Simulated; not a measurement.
**LaPd₃ (AuCu3-type start) from one functional to the next**

The compound was started in one structure type and brought to zero pressure at each level (plane-wave PAW code unnamed, Gaussian smearing of 0.05 eV, scalar-relativistic unless SOC, spin–orbit coupling, is named).

Whether the compound forms in this structure isn't claimed.

The cell at PBEsol (neighbours within 15 % of each site's shortest distance, so a longer bond may be listed from one end only): Symmetry: Pm-3m, No. 221, cubic system. The conventional cell has a = 4.150 Å, b = 4.150 Å, c = 4.150 Å, α = 90.00°, β = 90.00°, γ = 90.00°. La (site symmetry m-3m) has 12 Pd at 2.93 Å as nearest neighbours. Pd (site symmetry 4/mmm) has 4 La at 2.93 Å and 8 Pd at 2.93 Å as nearest neighbours.

| level | cutoff (eV) | k-mesh | final group | a (Å) | V (Å³/atom) | gap (eV) | B0 (GPa) | E_f (eV/atom) |
| --- | --- | --- | --- | --- | --- | --- | --- | --- |
| PBEsol | 420 | 8×8×8 | Pm-3m | 4.150 | 17.87 | metal | 131 | -0.79 |
| PBE | 420 | 8×8×8 | Pm-3m | 4.230 | 18.92 | metal | 109 | -0.80 |

Volumes against PBE: PBEsol −5.5 %. PBEsol < PBE is the usual order of volumes: a stronger gradient correction lowers the energy of inhomogeneous, expanded densities and so lengthens the bonds (here 1.9 % in length from PBEsol to PBE, a third of the change in volume). Of these two, the larger cell is the softer: stretching the PBEsol crystal to the PBE volume along its own (Murnaghan) curve would take its modulus to B0 (V0/V)^B0′ = 131 × (17.87/18.92)^5.0 = 98 GPa, against 109 GPa found, so volume alone would soften it more than is found. The functionals agree on the formation energy within the error of about 0.01 to 0.02 eV/atom.

Spin–orbit coupling is left out, which matters for the heaviest elements here. All functionals run on datasets generated with PBE. E_f is the formation energy from the elements run alike, at 0 K, without zero-point energy; it is good to about 0.01 eV/atom as a calculation.

All runs used the PAW datasets of the set soft_2.

Wall times with 4 atoms in the input, where recorded: PBEsol single point (5 runs), 2.5 to 14 s each on 4 threads (processor not recorded); PBE single point (8 runs), 4.8 to 35 s each on 2 threads of Arm Neoverse N1. Launch command of the longest: `dft run input.yaml --threads 2 --pin off --max-ram 2662MiB --backend cpu --events-out ev --progress --plain --runs-dir out`. The times give a sense of scale, and aren't a controlled comparison. Some hosts were shared with other jobs. The program was a development build.
